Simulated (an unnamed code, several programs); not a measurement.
Cd₂SeS as one 4-atom ordering (P-4m2) on the zincblende lattice, relaxed with r2SCAN in the unnamed code (plane waves, PAW): space group P-4m2 (No. 115), tetragonal; a = 4.248 Å, c = 6.001 Å in the conventional setting, 27.07 Å³ an atom. S has 4 Cd at 2.56 Å; Cd has 2 S at 2.56 Å and 2 Se at 2.64 Å; Se has 4 Cd at 2.64 Å. The cell was then scaled with its shape and fractional coordinates held, which makes it stiffer than a relaxed compression. Note: simulated data, non-magnetic, for a generated structure that need not be the stable one.

```tsv
V (Å³/atom)	E (meV/atom)
25.446	18.94
27.070	0.00
27.882	4.06
28.694	15.33
```

Task: Pass a cubic E = c₀ + c₁u + c₂u² + c₃u³, with u = V − 27.273 Å³, through these points.

Result: c₀ = 0.26, c₁ = +2.589, c₂ = 6.240, c₃ = -0.4226 (meV and Å³).

Task: Where is the minimum, and what bulk modulus follows?

Result: dE/du = 0 at u = -0.203, so V₀ = 27.07 Å³. B = V₀ d²E/dV² = 27.07 × (2c₂ + 6c₃u) = 27.07 × 12.995 = 352 meV/Å³, and 1 meV/Å³ is 0.16022 GPa: 56 GPa. A third-order Birch-Murnaghan fit to all five points gives 27.07 Å³ and 56 GPa.

Task: Predict the energy and the pressure at the withheld volume, 26.258 Å³.

Result: With u = -1.015: E ≈ 4.50 meV and P = −dE/dV ≈ +1.82 GPa. The run gives 4.45 meV and, from its stress, +1.81 GPa.

Cost: 5 of the runs behind this (r2SCAN single point; inputs of 4 atoms) took 10 to 11 s of wall time each (median 11 s), on 2 threads of Arm Neoverse V2. Launch command: `dft run input.yaml --threads 2 --pin off --max-ram 2764MiB --backend cpu --events-out ev --progress --plain --runs-dir out`. The hosts were shared with other jobs. The unnamed code was a development build.
